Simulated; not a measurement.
**Structure relaxation of TaIn₃**

Theory: DFT r2SCAN, scalar-relativistic, plane waves, PAW.

The start puts TaIn₃ on the A15 structure type (Pm-3n, No. 223), with Ta in place of Si, In in place of Cr, at a guessed volume.

Input of the last, converged step (default PAW datasets):

```yaml
crystal:
  lattice:
    - [5.5828395131, 0.0, 0.0]
    - [0.0, 5.5828395131, 0.0]
    - [0.0, 0.0, 5.5828395131]
  atoms:
    - { symbol: Ta, position: [0.0, 0.0, 0.0] }
    - { symbol: Ta, position: [0.5, 0.5, 0.5] }
    - { symbol: In, position: [0.0, 0.5, 0.25] }
    - { symbol: In, position: [0.0, 0.5, 0.75] }
    - { symbol: In, position: [0.25, 0.0, 0.5] }
    - { symbol: In, position: [0.75, 0.0, 0.5] }
    - { symbol: In, position: [0.5, 0.75, 0.0] }
    - { symbol: In, position: [0.5, 0.25, 0.0] }
basis:
  ecutwfc: 500
kpoints:
  mp_grid: { grid: [8, 8, 8] }
hamiltonian:
  xc: r2scan
scf:
  occupations: { method: gaussian, width: 0.1 }
output:
  forces: true
  stress: true
  eigenvalues: true
relax:
  adjacent_minimum: "off"
  f_tol: 0.01
  max_steps: 80
  cell: { stress_tol: 0.05 }
```

Launched as:

```bash
dft run input.yaml --threads 1 --pin off --max-ram 2560MiB --backend cpu --events-out ev --progress --plain --runs-dir out
```

The run took 120 s on 1 thread of Arm Neoverse V2, with other jobs on the host, peak memory 0.99 GiB.

End of the output:

```
SCF converged after 4 iterations
Free energy (F): -53556.439555 eV
Harris-Foulkes:  -53556.439555 eV  (|F-HF|=4.37e-11)
Internal energy: -53556.416125 eV  (E = F + TS)
E sigma→0 (E₀):  -53556.427840 eV
Entropy (-TS):   -0.023430 eV (-2.929 meV/atom)
Fermi energy:    13.521863 eV
--- Per-component energies (eV) ---
  E_band       = -318.604015
  E_kinetic    = 2191.438066
  E_local      = -7130.853974  (includes V_loc(G=0)·N_el)
  E_nonlocal   = 2231.025649
  E_hartree    = 2759.878748
  E_xc         = -1615.093190
  E_vxc        = -1086.426811  (∫ρ·V_xc dr)
  E_paw        = -41948.018281  (= ΣΔE_a)
  E_vpaw       = -2111.115612  (= ΣTr[D̂ρ^β])
  E_aug_tail   = 0.000214  (compensation charges beyond the density's cutoff)
  E_vtau       = 67.570911  (kinetic-family band-sum trace: ∫τ·v_τ [+ j·A + Jᵃ·Aᵃ] dr)
  E_ewald      = -10049.074071
  E_core_change = 4.280715  (= ΣΔE_core)
  E_smearing   = -0.023430  (= −TS)
  E_closure    = 0.000000  (closes the sum)
  Σ components = -53556.439555   (vs F -53556.439555, Δ=0.00e0)
--- Forces (eV/Å), atoms counted from 1 ---
  atom   1  Ta     0.00000000     0.00000000     0.00000000
  atom   2  Ta     0.00000000     0.00000000     0.00000000
  atom   3  In     0.00000000     0.00000000     0.00000000
  atom   4  In     0.00000000     0.00000000     0.00000000
  atom   5  In     0.00000000     0.00000000     0.00000000
  atom   6  In     0.00000000     0.00000000     0.00000000
  atom   7  In     0.00000000     0.00000000     0.00000000
  atom   8  In     0.00000000     0.00000000     0.00000000
  max |Σ_I F_I| component: 1.30e-16 eV/Å
--- Stress (GPa, compression-positive) ---
       -0.043832       0.000000       0.000000
        0.000000      -0.043832       0.000000
        0.000000       0.000000      -0.043832
  P = ⅓ Tr σ = -0.0438 GPa (-0.438 kbar)
--- Relaxed structure (1 steps of the walk, 1 accepted, 1 SCFs on fresh bases) ---
  F+E_penalty+E_count = -53556.43955523 eV   max|allowed force component| = 5.775e-17 eV/Å   (the final SCF, on the basis selected at the relaxed cell)
  cell:  # Å, volume = 174.0065 Å³
    - [5.582840, 0.0, 0.0]
    - [0.0, 5.582840, 0.0]
    - [0.0, 0.0, 5.582840]
  atoms:
    - { symbol: Ta, position: [0.0, 0.0, 0.0] }
    - { symbol: Ta, position: [0.5, 0.5, 0.5] }
    - { symbol: In, position: [0.0, 0.5, 0.25] }
    - { symbol: In, position: [0.0, 0.5, 0.750000] }
    - { symbol: In, position: [0.25, 0.0, 0.5] }
    - { symbol: In, position: [0.750000, 0.0, 0.5] }
    - { symbol: In, position: [0.5, 0.750000, 0.0] }
    - { symbol: In, position: [0.5, 0.25, 0.0] }
```

Absolute energies hang on the potentials; compare differences alone.

The result has space group Pm-3n (No. 223). Around Ta lie 12 In at 3.12 Å; around In lie 2 In at 2.79 Å, 4 Ta at 3.12 Å and 8 In at 3.42 Å.

Against the elements it lies at 0.39 eV/atom. The zero of energy is the elements' standard structures at the same level; no fitted shifts are applied.

For metals, differences of a few meV/atom aren't resolved. Spin–orbit coupling is left out.

A structure relaxed within its symmetry needn't be a true minimum.